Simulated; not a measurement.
**5 guesses for GaTe3S and where they end**

Computed with DFT PBE, scalar-relativistic, plane waves, PAW. All cells share a 420 eV cutoff and Γ-centred k meshes spaced at most about 0.3 Å⁻¹ (about 0.25 or finer for metals, 2π included). No spin polarisation in the final relaxations.

Each guess was relaxed in cell and atoms at zero pressure, within the symmetry of its start. These are static total energies at zero pressure. Coordination counts Ga or Te atoms around S (for each partner element, those within 1.25 times its shortest distance or 1.15 times the sum of covalent radii, where it is the nearest in units of that sum or under 1.3; a plus sign parts groups by distance over the sum of covalent radii; the shortest distance is added where it exceeds 1.18 times the sum of covalent radii).

| guess | made from | start group | V start (Å³/atom) | end group | V end (Å³/atom) | coordination at the end | gap on mesh (eV) | E over the lowest end (meV/atom) |
| --- | --- | --- | --- | --- | --- | --- | --- | --- |
| 1 | random cell | P4mm | 28.9 | P4mm | 37.0 | S 4+1 from 2.9 Å | 0 | 150 |
| 2 | Pr3InO type | Pm-3m | 29.1 | Pm-3m (antiperovskite) | 30.4 | S 6 | 0 | 227 |
| 3 | random cell | Pmmm | 20.3 | ? | ? | ? | ? | ? |
| 4 | KNiF3 type | Pm-3m | 23.6 | Pm-3m | 30.2 | S 12 from 3.8 Å | 0 | 585 |
| 5 | VPbO3 type | P4mm | 27.3 | P4mm | 34.2 | S 4 | 0 | 0 |

Guess 3 as it starts:

Space group Pmmm (No. 47). a = 3.571 Å, b = 4.302 Å, c = 6.602 Å, α = 90.00°, β = 90.00°, γ = 90.00°
```tsv
atom	site	symmetry	x	y	z
Ga	1h	mmm	0.5000	0.5000	0.5000
Te	1e	mmm	0.0000	0.5000	0.0000
Te	2s	mm2	0.5000	0.0000	0.7013
S	1g	mmm	0.0000	0.5000	0.5000
```

Question: Fill in the missing row: what does this guess relax into, and where does it rank?

Answer: It ends in space group Pmmm (No. 47), with a = 3.748 Å, b = 4.587 Å, c = 7.714 Å, 26.5 Å³/atom and no gap. It lies 79 meV/atom over the lowest end, above guess 5 and below guess 1. Counting Ga or Te atoms around S, this end has S 2 and the lowest (guess 5) has S 4.

```
Ga Te S
1.0
     3.74754    0.00000    0.00000
     0.00000    4.58690    0.00000
     0.00000    0.00000    7.71373
Ga Te S
1 3 1
Cartesian
  1.8738 2.2934 3.8569
  1.8738 0.0000 0.0000
  0.0000 2.2934 6.1069
  0.0000 2.2934 1.6068
  1.8738 0.0000 3.8569
```

Energies over the elements count from the elements' standard structures at the same level, with no fitted energy shifts.

Question: Is the lowest end bound against the elements?

Answer: No: its formation energy is +0.14 eV/atom. A positive value: parting into the elements would lower its energy.

Weakly bound directions are ill-defined at this level, which has no dispersion term (P4mm at 37.0 Å³/atom), and this can change margins and order among such cells. These runs have no spin–orbit coupling, which can matter for Te. In P4mm at 34.2 Å³/atom, Pmmm, P4mm at 37.0 Å³/atom, Pm-3m at 30.4 Å³/atom, Pm-3m at 30.2 Å³/atom an odd number of electrons in the primitive cell allows no gap without spin; a larger cell or a magnetic state could open one. A magnetic state wasn't ruled out in cells without spin, among them P4mm at 34.2 Å³/atom, Pmmm, P4mm at 37.0 Å³/atom, Pm-3m at 30.4 Å³/atom, Pm-3m at 30.2 Å³/atom. The reference forms of S and Te are held partly by dispersion forces, which this level lacks. Cells relaxed within their symmetry can be saddle points. A lower structure may well exist outside this small set. Some types were kept out of the candidates beforehand, so the set may lack a known form.

Time and hardware: 5 of the runs behind this (PBE cell relaxation; inputs of 5 atoms) needed 82 s to 12 min of wall time each (median 7.1 min), on one thread of Intel Xeon at 2.5 GHz (Skylake/Cascade Lake). Launch command: `dft run input.yaml --threads 1 --pin off --max-ram 2560MiB --backend cpu --events-out ev --progress --plain --runs-dir out`. The hosts were shared, so the times are rough. The program was a development build.
